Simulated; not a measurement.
An input:

```yaml
crystal:
  lattice:
    - [2.8205724983, 0.0, 0.0]
    - [0.0, 2.8205724983, 0.0]
    - [0.0, 0.0, 2.8205724983]
  atoms:
    - { symbol: Hf, position: [0.0, 0.0, 0.0] }
hamiltonian:
  xc: r2scan
  pseudopotentials:
    kind: paw
    paw:
      Hf: "pseudopotentials/Hf.paw"
basis:
  ecutwfc: 500
  fft_grid_basis: typed
kpoints:
  mp_grid: { grid: [12, 12, 12], shift: [0, 0, 0] }
magnetization:
  spin_polarized: false
scf:
  occupations: { method: fermi_dirac, width: 0.1 }
  lower_state_search: "off"
output:
  stress: true
```

and its output:

```
Engine: dft, x86_64-unknown-linux-gnu
Pseudopotentials: kind: paw
Pseudopotential: Hf, paw, valence charge 26, recommended cutoff 500 eV (meta_gga) 
Functional definition: r2SCAN
  parameter k0 = 0.174
  parameter k1 = 0.065
  parameter a1 = 4.9479
  exchange = r2scan_x(k0 = k0, k1 = k1, a1 = a1)
  correlation = r2scan_c
Crystal: 1 atoms, lattice volume = 22.439 Å³
Basis set: ecut = 500 eV, 587 PW (Γ), exchange–correlation on 96×96×96 points (64 copies of the dense FFT grid, shifted against one another)
Bands: 17, of which v1, the nominal top of the filled ones, is band 13 counted from 1 (12 counted from 0)
Symmetry: 48 space group operations
Space group: Pm-3m (ITA 221), of the structure as read, at distance tolerance 2.8e-5 Å
k-points: 84 of 1728
Non-local potential: Hf, projectors of the file, l = 0: 3, l = 1: 2, l = 2: 2, l = 3: 3
PAW form: soft (Blöchl's): semilocal exchange-correlation on the pseudo side does not see the compensation charge
PAW frozen core: Hf, regenerated for the run's functional (the file was generated under x = pbe(κ = 0.804, μ = 0.2195149727645171), c = pbe(β = 0.06672455060314922))
PAW one-centre angular grid: Hf, 974 points (default); XC on 160 Gauss nodes
Initial density: superposition of atomic densities (neutral atoms: chi_scale 0, normalization atom), corrected by the library's trained network
Initial wavefunctions: pseudopotential atomic-orbital guess
Functional: x = r2scan, c = r2scan; τ floored in thin density (d = 2e-4 eV/Å³)
SCF iter   1: F=-15731.810206 eV  HF=-15731.837068 eV  |F-HF|=2.69e-2  |Δ(HF+E_count)|=         —  Δρ=8.95e-3  dr2=1.53e-2  dr2_τ=1.29e-2  ethr=1.77e-3  ⟨swp⟩=4.4  Hψ=6382  notcnv=0
SCF iter   2: F=-15731.839057 eV  HF=-15731.842143 eV  |F-HF|=3.09e-3  |Δ(HF+E_count)|=   5.08e-3  Δρ=3.08e-3  dr2=1.25e-3  dr2_τ=7.95e-4  ethr=5.89e-5  ⟨swp⟩=2.2  Hψ=3937  notcnv=0
SCF iter   3: F=-15731.840797 eV  HF=-15731.840775 eV  |F-HF|=2.17e-5  |Δ(HF+E_count)|=   1.37e-3  Δρ=1.89e-3  dr2=3.61e-4  dr2_τ=6.42e-5  ethr=4.82e-6  ⟨swp⟩=2.1  Hψ=2585  notcnv=0
SCF iter   4: F=-15731.840916 eV  HF=-15731.840889 eV  |F-HF|=2.67e-5  |Δ(HF+E_count)|=   1.14e-4  Δρ=5.47e-4  dr2=2.45e-5  dr2_τ=3.94e-6  ethr=1.39e-6  ⟨swp⟩=2.0  Hψ=2770  notcnv=0
SCF iter   5: F=-15731.840927 eV  HF=-15731.840926 eV  |F-HF|=3.90e-7  |Δ(HF+E_count)|=   3.71e-5  Δρ=5.57e-5  dr2=2.87e-7  dr2_τ=5.14e-8  ethr=9.42e-8  ⟨swp⟩=2.0  Hψ=2568  notcnv=0
SCF iter   6: F=-15731.840927 eV  HF=-15731.840927 eV  |F-HF|=1.00e-8  |Δ(HF+E_count)|=   5.06e-7  Δρ=8.69e-6  dr2=8.19e-9  dr2_τ=2.78e-9  ethr=3.85e-10  ⟨swp⟩=4.8  Hψ=5423  notcnv=0
SCF 1 converged in 6 iterations: F = -15731.840927 eV  dr2 = 8.19e-9
SCF converged after 6 iterations
Free energy (F): -15731.840927 eV
Harris-Foulkes:  -15731.840927 eV  (|F-HF|=1.00e-8)
Internal energy: -15731.791230 eV  (E = F + TS)
E sigma→0 (E₀):  -15731.816078 eV
Entropy (-TS):   -0.049697 eV (-49.697 meV/atom)
Fermi energy:    19.322276 eV
--- Per-component energies (eV) ---
  E_band       = 17.547984
  E_kinetic    = 430.057033
  E_local      = -5258.652761  (includes V_loc(G=0)·N_el)
  E_nonlocal   = -1248.366042
  E_hartree    = 2478.616826
  E_xc         = -284.531859
  E_vxc        = -295.584968  (∫ρ·V_xc dr)
  E_paw        = -6953.295741  (= ΣΔE_a)
  E_vpaw       = 1417.891314  (= ΣTr[D̂ρ^β])
  E_aug_tail   = -0.000001  (compensation charges beyond the density's cutoff)
  E_vtau       = 14.978244  (kinetic-family band-sum trace: ∫τ·v_τ [+ j·A + Jᵃ·Aᵃ] dr)
  E_ewald      = -4895.940208
  E_core_change = 0.321522  (= ΣΔE_core)
  E_smearing   = -0.049697  (= −TS)
  E_closure    = 0.000000  (closes the sum)
  Σ components = -15731.840927   (vs F -15731.840927, Δ=0.00e0)
--- Stress (GPa, compression-positive) ---
        7.319020       0.000000       0.000000
        0.000000       7.319020       0.000000
        0.000000       0.000000       7.319020
  P = ⅓ Tr σ = 7.3190 GPa (73.190 kbar)
```

Launched by

```sh
dft run input.yaml --threads 1 --pin off --max-ram 3584MiB --backend cpu --events-out ev --progress --plain --runs-dir out
```

On 1 thread of Intel(R) Xeon(R) Platinum 8259CL CPU @ 2.50GHz (Skylake/Cascade Lake) (shared host) this took about 8.8 s of wall time and 8.8 s of CPU time.
